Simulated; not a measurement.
Input for the program (plane-wave DFT, PAW):

```yaml
crystal:
  lattice:
    - [18.0, 0.0, 0.0]
    - [0.0, 9.3, 0.0]
    - [0.0, 0.0, 3.113695274]
  atoms:
    - { symbol: Al, position: [0.300256355, 0.5, 0.5], spin: 1.0 }
    - { symbol: Al, position: [0.4500640888, 0.5, 0.0] }
    - { symbol: Al, position: [0.5998718225, 0.5, 0.5] }
    - { symbol: Al, position: [0.7496795562, 0.5, 1.0], spin: 1.0 }
    - { symbol: "N", position: [0.2503204438, 0.5, 0.0], spin: 1.0 }
    - { symbol: "N", position: [0.4001281775, 0.5, 0.5] }
    - { symbol: "N", position: [0.5499359112, 0.5, 0.0] }
    - { symbol: "N", position: [0.699743645, 0.5, 0.5], spin: 1.0 }
basis:
  ecutwfc: 420
kpoints:
  mp_grid: { grid: [1, 1, 17] }
hamiltonian:
  xc: pbesol
scf:
  occupations: { method: gaussian, width: 0.05 }
output:
  forces: true
  stress: true
  eigenvalues: true
  populations: true
  write_density: true
  write_potential: true
  elf: true
  volumetric_format: npy
magnetization:
  spin_polarized: true
relax:
  adjacent_minimum: "off"
  f_tol: 0.02
  max_steps: 45
  cell: { fix: [a, b, alpha, beta, gamma], stress_tol: 0.03 }
```

Launched with
```bash
dft run input.yaml --threads 4 --pin off --max-ram 9216MiB --backend cpu --events-out ev --progress --plain --runs-dir out
```

Computed with an electronic-structure code, DFT PBEsol, scalar-relativistic, plane waves, PAW.

Abridged output:

```
Pseudopotentials: kind: paw
Pseudopotential: Al, paw, valence charge 3, recommended cutoff 420 eV (normal)
Pseudopotential: N, paw, valence charge 5, recommended cutoff 420 eV (normal)
Functional definition: PBEsol
Crystal: 8 atoms, lattice volume = 521.233 Å³
Basis set: ecut = 420 eV, 10233 PW (Γ), exchange–correlation on 250×128×48 points (8 copies of the dense FFT grid, shifted against one another)
Bands: 26, of which v1, the nominal top of the filled ones, is band 16 counted from 1 (15 counted from 0)
Symmetry: 4 space group operations
Space group: Pmm2 (ITA 25), of the structure as read, at distance tolerance 8.0e-5 Å
Magnetic group: BNS 25.57 (UNI 155), of the structure as read, at distance tolerance 8.0e-5 Å
k-points: 9 of 17
Initial density: superposition of atomic densities (neutral atoms: chi_scale 0, normalization atom)
Starting moments: Σ|m| = 4 μB on 4 of 8 sites
Initial wavefunctions: pseudopotential atomic-orbital guess
Functional: x = pbesol(κ = 0.804, μ = 0.12345679), c = pbesol(β = 0.046)
SCF iter   1: F=—  HF=-3629.985137 eV  |F-HF|=—  |Δ(HF+E_count)|=         —  Δρ=5.32e-2 (↑3.51e-2 ↓5.32e-2) dr2=6.85e1  dr2_m=1.32e0  M=0.000 μB ∫|m|=0.330 μB  β_m=0.30  ethr=3.10e-3  ⟨swp⟩=11.5  Hψ=3123  notcnv=0
spin=Collinear: Resta preconditioning applied to the charge; magnetization (m = ρ↑ − ρ↓) channel mixes plain (no charge-response kernel on spin).
SCF iter   2: F=—  HF=-3623.657330 eV  |F-HF|=—  |Δ(HF+E_count)|=    6.33e0  Δρ=4.35e-2 (↑4.35e-2 ↓3.78e-2) dr2=2.44e2  dr2_m=4.61e-1  M=0.718 μB ∫|m|=0.833 μB  β_m=0.30  ethr=3.10e-3  ⟨swp⟩=4.7  Hψ=1445  notcnv=0  defer=78
SCF iter   3: F=—  HF=-3621.797901 eV  |F-HF|=—  |Δ(HF+E_count)|=    1.86e0  Δρ=2.46e-2 (↑1.71e-2 ↓2.46e-2) dr2=3.27e1  dr2_m=3.96e-1  M=0.000 μB ∫|m|=0.247 μB  β_m=0.30  ethr=3.10e-3  ⟨swp⟩=4.4  Hψ=1297  notcnv=0  defer=80
SCF iter   4: F=—  HF=-3617.913315 eV  |F-HF|=—  |Δ(HF+E_count)|=    3.88e0  Δρ=1.59e-2 (↑1.27e-2 ↓1.59e-2) dr2=2.23e1  dr2_m=1.99e-1  M=0.000 μB ∫|m|=0.192 μB  β_m=0.30  ethr=3.10e-3  ⟨swp⟩=3.4  Hψ=1060  notcnv=0  defer=83
SCF iter   5: F=—  HF=-3613.962180 eV  |F-HF|=—  |Δ(HF+E_count)|=    3.95e0  Δρ=1.51e-2 (↑7.61e-3 ↓1.51e-2) dr2=7.20e0  dr2_m=2.13e-1  M=1.007 μB ∫|m|=1.039 μB  β_m=0.30  ethr=3.10e-3  ⟨swp⟩=3.9  Hψ=1016  notcnv=0  defer=78
SCF iter   6: F=—  HF=-3614.061917 eV  |F-HF|=—  |Δ(HF+E_count)|=   9.97e-2  Δρ=1.15e-2 (↑7.86e-3 ↓1.15e-2) dr2=1.16e1  dr2_m=8.76e-2  M=0.147 μB ∫|m|=0.236 μB  β_m=0.30  ethr=3.10e-3  ⟨swp⟩=4.0  Hψ=946  notcnv=0  defer=45
SCF iter   7: F=—  HF=-3614.242119 eV  |F-HF|=—  |Δ(HF+E_count)|=   1.80e-1  Δρ=1.87e-2 (↑7.08e-3 ↓1.87e-2) dr2=1.95e1  dr2_m=3.26e-1  M=1.264 μB ∫|m|=1.287 μB  β_m=0.30  ethr=3.10e-3  ⟨swp⟩=3.2  Hψ=777  notcnv=0  defer=56
SCF iter   8: F=—  HF=-3613.795328 eV  |F-HF|=—  |Δ(HF+E_count)|=   4.47e-1  Δρ=9.59e-3 (↑3.78e-3 ↓9.59e-3) dr2=1.42e0  dr2_m=1.69e-1  M=1.231 μB ∫|m|=1.250 μB  β_m=0.30  ethr=3.10e-3  ⟨swp⟩=2.4  Hψ=648  notcnv=0  defer=43
SCF iter   9: F=—  HF=-3613.775048 eV  |F-HF|=—  |Δ(HF+E_count)|=   2.03e-2  Δρ=2.85e-3 (↑2.85e-3 ↓1.73e-3) dr2=1.27e-1  dr2_m=1.93e-2  M=0.861 μB ∫|m|=0.896 μB  β_m=0.30  ethr=3.10e-3  ⟨swp⟩=1.0  Hψ=421  notcnv=0  defer=43
SCF iter  10: F=—  HF=-3613.859737 eV  |F-HF|=—  |Δ(HF+E_count)|=   8.47e-2  Δρ=6.88e-3 (↑3.61e-3 ↓6.88e-3) dr2=3.03e0  dr2_m=3.26e-2  M=0.586 μB ∫|m|=0.633 μB  β_m=0.30  ethr=3.96e-4  ⟨swp⟩=3.7  Hψ=795  notcnv=0  defer=37
Mixer restart at iter 10: flushing history
spin-set hold released at iteration 10 (site moments contracting): the magnetisation degrees of freedom join the quasi-Newton model from the next iteration; the mixer history was flushed
SCF iter  11: F=—  HF=-3616.534043 eV  |F-HF|=—  |Δ(HF+E_count)|=    2.67e0  Δρ=2.03e-2 (↑9.65e-3 ↓2.03e-2) dr2=2.91e1  dr2_m=2.14e-1  M=1.478 μB ∫|m|=1.504 μB  β_m=0.18  ethr=3.96e-4  ⟨swp⟩=6.1  Hψ=1796  notcnv=0  defer=64  recentre
SCF iter  12: F=—  HF=-3613.836790 eV  |F-HF|=—  |Δ(HF+E_count)|=    2.70e0  Δρ=7.68e-3 (↑2.35e-3 ↓7.68e-3) dr2=1.60e0  dr2_m=9.47e-2  M=1.283 μB ∫|m|=1.299 μB  β_m=0.19  ethr=3.96e-4  ⟨swp⟩=4.2  Hψ=1119  notcnv=0  defer=61
SCF iter  13: F=—  HF=-3613.804674 eV  |F-HF|=—  |Δ(HF+E_count)|=   3.21e-2  Δρ=5.60e-3 (↑1.78e-3 ↓5.60e-3) dr2=6.65e-1  dr2_m=5.61e-2  M=1.111 μB ∫|m|=1.138 μB  β_m=0.26  ethr=3.96e-4  ⟨swp⟩=1.6  Hψ=648  notcnv=0  defer=49
SCF iter  14: F=—  HF=-3613.808822 eV  |F-HF|=—  |Δ(HF+E_count)|=   4.15e-3  Δρ=4.60e-3 (↑1.73e-3 ↓4.60e-3) dr2=5.41e-1  dr2_m=3.93e-2  M=1.058 μB ∫|m|=1.091 μB  β_m=0.07  ethr=3.96e-4  ⟨swp⟩=1.2  Hψ=418  notcnv=0  defer=49
SCF iter  15: F=—  HF=-3613.801968 eV  |F-HF|=—  |Δ(HF+E_count)|=   6.85e-3  Δρ=3.70e-3 (↑1.37e-3 ↓3.70e-3) dr2=3.68e-1  dr2_m=2.55e-2  M=1.006 μB ∫|m|=1.086 μB  β_m=0.15  ethr=3.96e-4  ⟨swp⟩=1.0  Hψ=424  notcnv=0  defer=49
SCF iter  16: F=—  HF=-3613.804688 eV  |F-HF|=—  |Δ(HF+E_count)|=   2.72e-3  Δρ=2.98e-3 (↑1.02e-3 ↓2.98e-3) dr2=3.20e-1  dr2_m=9.03e-3  M=0.601 μB ∫|m|=0.985 μB  β_m=0.26  ethr=3.96e-4  ⟨swp⟩=3.7  Hψ=679  notcnv=0  defer=42
SCF iter  17: F=—  HF=-3613.809178 eV  |F-HF|=—  |Δ(HF+E_count)|=   4.49e-3  Δρ=3.78e-3 (↑9.71e-4 ↓3.78e-3) dr2=3.88e-1  dr2_m=1.75e-2  M=0.562 μB ∫|m|=1.019 μB  β_m=0.48  ethr=3.96e-4  ⟨swp⟩=1.6  Hψ=543  notcnv=0  defer=38
SCF iter  18: F=—  HF=-3613.805684 eV  |F-HF|=—  |Δ(HF+E_count)|=   3.49e-3  Δρ=3.49e-3 (↑9.33e-4 ↓3.49e-3) dr2=3.77e-1  dr2_m=1.54e-2  M=0.595 μB ∫|m|=0.984 μB  β_m=0.39  ethr=3.96e-4  ⟨swp⟩=1.0  Hψ=430  notcnv=0  defer=38
SCF iter  19: F=—  HF=-3613.796680 eV  |F-HF|=—  |Δ(HF+E_count)|=   9.00e-3  Δρ=1.87e-4 (↑1.87e-4 ↓1.15e-4) dr2=5.35e-4  dr2_m=7.48e-5  M=0.818 μB ∫|m|=1.034 μB  β_m=0.54  ethr=3.96e-4  ⟨swp⟩=1.4  Hψ=445  notcnv=0  defer=38
SCF iter  20: F=—  HF=-3613.796746 eV  |F-HF|=—  |Δ(HF+E_count)|=   6.61e-5  Δρ=1.43e-4 (↑7.42e-5 ↓1.43e-4) dr2=2.74e-4  dr2_m=5.03e-5  M=0.814 μB ∫|m|=1.022 μB  β_m=0.65  ethr=1.67e-6  ⟨swp⟩=2.8  Hψ=792  notcnv=0  defer=37
SCF iter  21: F=—  HF=-3613.796857 eV  |F-HF|=—  |Δ(HF+E_count)|=   1.11e-4  Δρ=1.62e-4 (↑5.27e-5 ↓1.62e-4) dr2=5.54e-4  dr2_m=3.20e-5  M=0.820 μB ∫|m|=1.013 μB  β_m=0.64  ethr=8.58e-7  ⟨swp⟩=1.9  Hψ=520  notcnv=0  defer=37
SCF iter  22: F=—  HF=-3613.796852 eV  |F-HF|=—  |Δ(HF+E_count)|=   4.63e-6  Δρ=8.76e-5 (↑6.46e-5 ↓8.76e-5) dr2=3.75e-4  dr2_m=1.48e-5  M=0.824 μB ∫|m|=1.008 μB  β_m=0.57  ethr=8.58e-7  ⟨swp⟩=2.6  Hψ=668  notcnv=0  defer=37
SCF iter  23: F=—  HF=-3613.796841 eV  |F-HF|=—  |Δ(HF+E_count)|=   1.15e-5  Δρ=6.12e-5 (↑4.67e-5 ↓6.12e-5) dr2=1.42e-4  dr2_m=7.97e-6  M=0.824 μB ∫|m|=1.011 μB  β_m=0.56  ethr=8.58e-7  ⟨swp⟩=1.0  Hψ=431  notcnv=0  defer=37
SCF iter  24: F=—  HF=-3613.796853 eV  |F-HF|=—  |Δ(HF+E_count)|=   1.23e-5  Δρ=5.02e-5 (↑2.77e-5 ↓5.02e-5) dr2=9.39e-5  dr2_m=4.25e-6  M=0.824 μB ∫|m|=1.013 μB  β_m=0.41  ethr=4.44e-7  ⟨swp⟩=1.0  Hψ=431  notcnv=0  defer=37
SCF iter  25: F=—  HF=-3613.796846 eV  |F-HF|=—  |Δ(HF+E_count)|=   6.71e-6  Δρ=1.42e-5 (↑1.16e-5 ↓1.42e-5) dr2=3.35e-7  dr2_m=7.04e-7  M=0.823 μB ∫|m|=1.018 μB  β_m=0.48  ethr=2.93e-7  ⟨swp⟩=1.0  Hψ=452  notcnv=0  defer=37
   ...
SCF iter   3: F=—  HF=-3613.895075 eV  |F-HF|=—  |Δ(HF+E_count)|=   2.32e-5  Δρ=4.00e-5 (↑2.41e-5 ↓4.00e-5) dr2=6.91e-5  dr2_m=1.53e-6  M=0.865 μB ∫|m|=0.939 μB  β_m=0.19  ethr=1.06e-8  ⟨swp⟩=1.7  Hψ=504  notcnv=0  recentre
SCF iter   4: F=—  HF=-3613.895095 eV  |F-HF|=—  |Δ(HF+E_count)|=   1.92e-5  Δρ=7.79e-6 (↑7.79e-6 ↓7.69e-6) dr2=4.77e-7  dr2_m=5.74e-9  M=0.868 μB ∫|m|=0.942 μB  β_m=0.29  ethr=1.06e-8  ⟨swp⟩=2.8  Hψ=774  notcnv=0
SCF iter   5: F=—  HF=-3613.895102 eV  |F-HF|=—  |Δ(HF+E_count)|=   7.67e-6  Δρ=9.81e-7 (↑9.02e-7 ↓9.81e-7) dr2=1.92e-8  dr2_m=2.77e-10  M=0.868 μB ∫|m|=0.942 μB  β_m=0.35  ethr=1.49e-9  ⟨swp⟩=2.3  Hψ=766  notcnv=0
SCF iter   6: F=—  HF=-3613.895102 eV  |F-HF|=—  |Δ(HF+E_count)|=   2.88e-8  Δρ=4.81e-7 (↑4.57e-7 ↓4.81e-7) dr2=1.48e-9  dr2_m=1.05e-10  M=0.868 μB ∫|m|=0.942 μB  β_m=0.49  ethr=5.99e-11  ⟨swp⟩=2.3  Hψ=717  notcnv=0
SCF iter   7: F=—  HF=-3613.895100 eV  |F-HF|=—  |Δ(HF+E_count)|=   2.32e-6  Δρ=2.50e-7 (↑1.84e-7 ↓2.50e-7) dr2=7.08e-10  dr2_m=6.19e-11  M=0.868 μB ∫|m|=0.942 μB  β_m=0.50  ethr=4.61e-12  ⟨swp⟩=3.2  Hψ=869  notcnv=0
SCF iter   8: F=—  HF=-3613.895100 eV  |F-HF|=—  |Δ(HF+E_count)|=   1.41e-9  Δρ=1.02e-7 (↑6.03e-8 ↓1.02e-7) dr2=9.68e-11  dr2_m=2.09e-11  M=0.868 μB ∫|m|=0.942 μB  β_m=0.55  ethr=2.21e-12  ⟨swp⟩=2.3  Hψ=726  notcnv=0
SCF iter   9: F=—  HF=-3613.895100 eV  |F-HF|=—  |Δ(HF+E_count)|=  5.36e-10  Δρ=1.15e-7 (↑3.89e-8 ↓1.15e-7) dr2=4.96e-11  dr2_m=2.24e-11  M=0.868 μB ∫|m|=0.942 μB  β_m=0.63  ethr=1.00e-12  ⟨swp⟩=11.0  Hψ=2475  notcnv=0
SCF iter  10: F=-3613.895100 eV  HF=-3613.895100 eV  |F-HF|=5.00e-11  |Δ(HF+E_count)|=  1.28e-10  Δρ=4.08e-8 (↑2.56e-8 ↓4.08e-8) dr2=9.44e-12  dr2_m=3.28e-12  M=0.868 μB ∫|m|=0.942 μB  ethr=1.00e-12  ⟨swp⟩=7.7  Hψ=2350  notcnv=0
SCF 8 converged in 10 iterations: F = -3613.895100 eV  dr2 = 9.44e-12
Crystal: 8 atoms, lattice volume = 532.934 Å³
SCF iter   1: F=—  HF=-3613.894845 eV  |F-HF|=—  |Δ(HF+E_count)|=         —  Δρ=4.81e-4 (↑1.23e-4 ↓4.81e-4) dr2=9.31e-4  dr2_m=3.19e-4  M=0.863 μB ∫|m|=0.940 μB  β_m=0.30  ethr=2.75e-6  ⟨swp⟩=2.1  Hψ=2166  notcnv=0
spin=Collinear: Resta preconditioning applied to the charge; magnetization (m = ρ↑ − ρ↓) channel mixes plain (no charge-response kernel on spin).
SCF iter   2: F=—  HF=-3613.894846 eV  |F-HF|=—  |Δ(HF+E_count)|=   1.18e-6  Δρ=3.55e-4 (↑1.23e-4 ↓3.55e-4) dr2=1.74e-3  dr2_m=1.91e-4  M=0.879 μB ∫|m|=0.953 μB  β_m=0.38  ethr=2.75e-6  ⟨swp⟩=1.9  Hψ=545  notcnv=0
SCF iter   3: F=—  HF=-3613.896321 eV  |F-HF|=—  |Δ(HF+E_count)|=   1.47e-3  Δρ=6.67e-4 (↑2.59e-4 ↓6.67e-4) dr2=2.11e-2  dr2_m=4.51e-4  M=0.825 μB ∫|m|=0.908 μB  β_m=0.11  ethr=2.75e-6  ⟨swp⟩=2.0  Hψ=612  notcnv=0  recentre
SCF iter   4: F=—  HF=-3613.894853 eV  |F-HF|=—  |Δ(HF+E_count)|=   1.47e-3  Δρ=2.35e-4 (↑7.61e-5 ↓2.35e-4) dr2=7.85e-4  dr2_m=8.92e-5  M=0.857 μB ∫|m|=0.934 μB  β_m=0.45  ethr=2.75e-6  ⟨swp⟩=2.2  Hψ=568  notcnv=0
SCF iter   5: F=—  HF=-3613.895019 eV  |F-HF|=—  |Δ(HF+E_count)|=   1.66e-4  Δρ=2.81e-4 (↑1.32e-4 ↓2.81e-4) dr2=4.35e-3  dr2_m=1.16e-4  M=0.887 μB ∫|m|=0.960 μB  β_m=0.24  ethr=2.45e-6  ⟨swp⟩=1.5  Hψ=477  notcnv=0  recentre
SCF iter   6: F=—  HF=-3613.894871 eV  |F-HF|=—  |Δ(HF+E_count)|=   1.47e-4  Δρ=9.23e-5 (↑4.41e-5 ↓9.23e-5) dr2=7.74e-5  dr2_m=1.76e-5  M=0.868 μB ∫|m|=0.944 μB  β_m=0.32  ethr=2.45e-6  ⟨swp⟩=1.0  Hψ=468  notcnv=0
SCF iter   7: F=—  HF=-3613.894890 eV  |F-HF|=—  |Δ(HF+E_count)|=   1.83e-5  Δρ=5.36e-5 (↑3.20e-5 ↓5.36e-5) dr2=1.38e-4  dr2_m=5.18e-6  M=0.869 μB ∫|m|=0.945 μB  β_m=0.32  ethr=2.42e-7  ⟨swp⟩=1.7  Hψ=607  notcnv=0
SCF iter   8: F=—  HF=-3613.894887 eV  |F-HF|=—  |Δ(HF+E_count)|=   2.60e-6  Δρ=1.50e-5 (↑1.21e-5 ↓1.50e-5) dr2=6.04e-6  dr2_m=6.65e-7  M=0.866 μB ∫|m|=0.942 μB  β_m=0.54  ethr=2.42e-7  ⟨swp⟩=1.0  Hψ=468  notcnv=0
SCF iter   9: F=—  HF=-3613.894889 eV  |F-HF|=—  |Δ(HF+E_count)|=   1.59e-6  Δρ=1.01e-5 (↑7.25e-6 ↓1.01e-5) dr2=3.57e-6  dr2_m=2.28e-7  M=0.867 μB ∫|m|=0.944 μB  β_m=0.52  ethr=1.89e-8  ⟨swp⟩=1.7  Hψ=595  notcnv=0
SCF iter  10: F=—  HF=-3613.894886 eV  |F-HF|=—  |Δ(HF+E_count)|=   2.31e-6  Δρ=9.65e-6 (↑7.42e-6 ↓9.65e-6) dr2=5.18e-6  dr2_m=1.82e-7  M=0.868 μB ∫|m|=0.945 μB  β_m=0.50  ethr=1.11e-8  ⟨swp⟩=1.9  Hψ=621  notcnv=0
SCF iter  11: F=—  HF=-3613.894887 eV  |F-HF|=—  |Δ(HF+E_count)|=   5.34e-7  Δρ=2.67e-6 (↑1.92e-6 ↓2.67e-6) dr2=2.04e-7  dr2_m=1.71e-8  M=0.868 μB ∫|m|=0.945 μB  β_m=0.63  ethr=1.11e-8  ⟨swp⟩=1.2  Hψ=472  notcnv=0
SCF iter  12: F=—  HF=-3613.894881 eV  |F-HF|=—  |Δ(HF+E_count)|=   5.54e-6  Δρ=1.20e-6 (↑1.20e-6 ↓1.01e-6) dr2=1.35e-8  dr2_m=4.17e-9  M=0.868 μB ∫|m|=0.945 μB  β_m=0.58  ethr=6.36e-10  ⟨swp⟩=2.4  Hψ=643  notcnv=0
SCF iter  13: F=—  HF=-3613.894881 eV  |F-HF|=—  |Δ(HF+E_count)|=   2.32e-8  Δρ=1.04e-6 (↑8.56e-7 ↓1.04e-6) dr2=2.62e-8  dr2_m=3.05e-9  M=0.868 μB ∫|m|=0.945 μB  β_m=0.58  ethr=4.23e-11  ⟨swp⟩=2.1  Hψ=739  notcnv=0
SCF iter  14: F=—  HF=-3613.894881 eV  |F-HF|=—  |Δ(HF+E_count)|=   1.35e-8  Δρ=6.71e-7 (↑3.88e-7 ↓6.71e-7) dr2=1.73e-8  dr2_m=5.95e-10  M=0.868 μB ∫|m|=0.945 μB  β_m=0.49  ethr=4.23e-11  ⟨swp⟩=2.4  Hψ=733  notcnv=0
SCF iter  15: F=-3613.894881 eV  HF=-3613.894881 eV  |F-HF|=4.82e-11  |Δ(HF+E_count)|=  5.71e-10  Δρ=2.04e-7 (↑1.36e-7 ↓2.04e-7) dr2=2.72e-10  dr2_m=7.29e-11  M=0.868 μB ∫|m|=0.945 μB  ethr=9.36e-12  ⟨swp⟩=5.8  Hψ=2415  notcnv=0
SCF 9 converged in 15 iterations: F = -3613.894881 eV  dr2 = 2.72e-10
relax step   9: F+E_penalty+E_count = -3613.89488148 eV  Δ(F+E_penalty+E_count) = +2.185e-4 eV  max|allowed force component| = 1.225e-2 eV/Å  Δτ_max = 0.0074 Å  P = -0.003 GPa  Ω = 532.934 Å³  energy of the carried Pulay correction = -2.694e-4 eV  fix = [a, b, alpha, beta, gamma]  reactions: a -0.023, b +0.013 GPa (15 SCF iters, dr2 threshold 3.00e-9 eV, accepted)
SCF iter   1: F=—  HF=-3613.895083 eV  |F-HF|=—  |Δ(HF+E_count)|=         —  Δρ=1.44e-6 (↑1.35e-6 ↓1.44e-6) dr2=5.68e-9  dr2_m=7.37e-10  M=0.868 μB ∫|m|=0.945 μB  β_m=0.30  ethr=4.93e-7  ⟨swp⟩=4.5  Hψ=4480  notcnv=0
spin=Collinear: Resta preconditioning applied to the charge; magnetization (m = ρ↑ − ρ↓) channel mixes plain (no charge-response kernel on spin).
SCF iter   2: F=—  HF=-3613.895079 eV  |F-HF|=—  |Δ(HF+E_count)|=   4.39e-6  Δρ=1.33e-6 (↑1.14e-6 ↓1.33e-6) dr2=4.83e-8  dr2_m=1.58e-9  M=0.868 μB ∫|m|=0.945 μB  β_m=0.30  ethr=1.78e-11  ⟨swp⟩=3.8  Hψ=1092  notcnv=0
SCF iter   3: F=—  HF=-3613.895079 eV  |F-HF|=—  |Δ(HF+E_count)|=   7.73e-7  Δρ=1.61e-6 (↑9.99e-7 ↓1.61e-6) dr2=9.09e-8  dr2_m=2.05e-9  M=0.868 μB ∫|m|=0.945 μB  β_m=0.21  ethr=1.78e-11  ⟨swp⟩=2.5  Hψ=633  notcnv=0
SCF iter   4: F=—  HF=-3613.895084 eV  |F-HF|=—  |Δ(HF+E_count)|=   4.17e-6  Δρ=2.51e-7 (↑2.37e-7 ↓2.51e-7) dr2=4.14e-10  dr2_m=2.50e-11  M=0.868 μB ∫|m|=0.945 μB  β_m=0.19  ethr=1.78e-11  ⟨swp⟩=3.2  Hψ=846  notcnv=0
SCF iter   5: F=—  HF=-3613.895084 eV  |F-HF|=—  |Δ(HF+E_count)|=   6.27e-7  Δρ=1.25e-7 (↑1.18e-7 ↓1.25e-7) dr2=2.02e-10  dr2_m=9.93e-12  M=0.868 μB ∫|m|=0.945 μB  β_m=0.42  ethr=1.29e-12  ⟨swp⟩=3.4  Hψ=877  notcnv=0
SCF iter   6: F=-3613.895084 eV  HF=-3613.895084 eV  |F-HF|=5.91e-11  |Δ(HF+E_count)|=   4.89e-8  Δρ=3.75e-8 (↑3.75e-8 ↓3.23e-8) dr2=2.35e-11  dr2_m=3.49e-12  M=0.868 μB ∫|m|=0.945 μB  ethr=1.00e-12  ⟨swp⟩=9.9  Hψ=2868  notcnv=0
SCF 10 converged in 6 iterations: F = -3613.895084 eV  dr2 = 2.35e-11
WARN: The output density's exchange-correlation potential varies sharply where the density is thin. Do not read a vacuum level from v_tot or v_xc, or from such a field of the output density. On a cell that repeats whose density bears no net charge and no dipole along the vacuum's axis use v_es (v_loc + v_h of the components); under efield.dipole_correction with no amplitude use v_es + v_field, which holds any external_charges[].barrier, or the levels of the report's work_function block, which leave it out; under a non-zero efield.amplitude the vacuum is tilted and has no level; on a cell that repeats and bears such a dipole with no correction it is tilted too, and efield.dipole_correction wi ...
SCF converged after 6 iterations
Magnetization: 0.8684 μB (16.4342 up, 15.5658 down)
Absolute magnetization: 0.9464 μB (∫|ρ↑−ρ↓|, with the PAW one-centre terms)
Spin contamination: 0.0078 ħ² per cell (⟨S²⟩ above its minimum at these occupations)
Per-site moments (μB) at R_I (Å): [(0.00378134, 0.72034411), (0.00264288, 0.73952305), (0.00031353, 0.73956565), (0.00147087, 0.73958092), (0.47609381, 0.72034411), (0.05396034, 0.73952305), (0.00413701, 0.73956565), (0.00426247, 0.73958092)]
Free energy (F): -3613.895084 eV
Harris-Foulkes:  -3613.895084 eV  (|F-HF|=5.91e-11)
Internal energy: -3613.890302 eV  (E = F + TS)
E sigma→0 (E₀):  -3613.892693 eV
Entropy (-TS):   -0.004782 eV (-0.598 meV/atom)
Fermi energy:    -2.603083 eV
--- Per-component energies (eV) ---
  E_band       = -270.765843
  E_kinetic    = 615.017680
  E_local      = -5055.058161  (includes V_loc(G=0)·N_el)
  E_nonlocal   = 226.531202
  E_hartree    = 2224.989775
  E_xc         = -391.383173
  E_vxc        = -414.421823  (∫ρ·V_xc dr)
  E_paw        = -2310.608727  (= ΣΔE_a)
  E_vpaw       = -92.814346  (= ΣTr[D̂ρ^β])
  E_aug_tail   = 0.000362  (compensation charges beyond the density's cutoff)
  E_ewald      = 1076.431787
  E_core_change = 0.188951  (= ΣΔE_core)
  E_smearing   = -0.004782  (= −TS)
--- Forces (eV/Å), atoms counted from 1 ---
  atom   1  Al     0.01019889     0.00000000     0.00000000
  atom   2  Al     0.00056205     0.00000000     0.00000000
  atom   3  Al     0.00429590     0.00000000     0.00000000
  atom   4  Al    -0.00230080     0.00000000     0.00000000
  atom   5  N     -0.01226832     0.00000000     0.00000000
  atom   6  N      0.00153535     0.00000000     0.00000000
  atom   7  N     -0.00325620     0.00000000     0.00000000
  atom   8  N      0.00124022     0.00000000     0.00000000
--- Stress (GPa, compression-positive) ---
       -0.022990       0.000000       0.000000
        0.000000       0.013443       0.000000
        0.000000       0.000000       0.002415
  P = ⅓ Tr σ = -0.0024 GPa (-0.024 kbar)
--- Band table (eV; the first three rows and the last of 18) ---
  k-point 0 ↑: bands = ["-17.9547", "-17.2098", "-16.6152", "-15.7003", "-8.7366", "-7.3894", "-6.4305", "-6.3114", "-5.8890", "-5.6169", "-5.5836", "-5.0883", "-4.8401", "-4.4503", "-4.1627", "-3.6949", "-3.0904", "-0.4559", "0.0778", "0.5166", "1.2371", "1.5083", "1.5817", "2.0486", "2.1472", "2.4526"]
  k-point 1 ↑: bands = ["-17.9310", "-17.1873", "-16.5957", "-15.6863", "-8.7081", "-7.3997", "-6.4531", "-6.3984", "-5.9458", "-5.6214", "-5.5870", "-5.2213", "-4.8142", "-4.5471", "-4.1110", "-3.6745", "-3.0421", "-0.3851", "0.1029", "0.5893", "1.3301", "1.5783", "1.5975", "2.1355", "2.1630", "2.5166"]
  k-point 2 ↑: bands = ["-17.8616", "-17.1218", "-16.5391", "-15.6465", "-8.6261", "-7.4670", "-6.7650", "-6.3036", "-6.1811", "-5.7582", "-5.4989", "-5.4662", "-4.7760", "-4.7386", "-4.0304", "-3.6156", "-2.9185", "-0.1892", "0.1725", "0.7930", "1.5646", "1.6380", "1.7910", "2.2035", "2.3682", "2.7007"]
  k-point 8 ↓: bands = ["-17.0928", "-16.4314", "-15.8470", "-14.3624", "-9.3798", "-8.8488", "-8.1170", "-7.2630", "-6.7995", "-6.0208", "-5.1012", "-5.0812", "-4.5047", "-3.9211", "-2.6405", "-2.3022", "-1.9315", "0.1511", "1.2144", "1.3433", "1.8670", "2.5540", "2.7749", "3.1279", "3.4168", "3.8814"]
--- Relaxed structure (8 steps of the walk, 7 accepted, 2 SCFs on fresh bases) ---
  F+E_penalty+E_count = -3613.89508430 eV   max|allowed force component| = 1.227e-2 eV/Å   (the final SCF, on the basis selected at the relaxed cell)
  cell:  # Å, volume = 532.9337 Å³
    - [18.0, 0.0, 0.0]
    - [0.0, 9.3, 0.0]
    - [0.0, 0.0, 3.18359457]
  atoms:
    - { symbol: Al, position: [0.30090800, 0.5, 0.5] }
    - { symbol: Al, position: [0.44829259, 0.5, 0.0] }
    - { symbol: Al, position: [0.59553125, 0.5, 0.5] }
    - { symbol: Al, position: [0.74396201, 0.5, 1.0] }
    - { symbol: N, position: [0.26101208, 0.5, 0.0] }
    - { symbol: N, position: [0.40247179, 0.5, 0.5] }
    - { symbol: N, position: [0.54969797, 0.5, 0.0] }
    - { symbol: N, position: [0.69812427, 0.5, 0.5] }
--- Löwdin populations: 8 sites ---
  site symbol q [e]    m [muB]
     0     Al      1.8418    -0.0417
     1     Al      1.8319    -0.0007
     2     Al      1.8730     0.0008
     3     Al      2.0536     0.0187
     4      N      5.8007     0.8010
     5      N      6.0804     0.0749
     6      N      6.0810     0.0055
     7      N      6.0797     0.0051
  spilling = 0.011181 (of n_electrons = 32.000000)
```

The relaxation met its thresholds.

The run took 78 s on 4 threads of Intel(R) Xeon(R) 6975P-C (Granite Rapids), on a shared host, peak memory 1 GiB.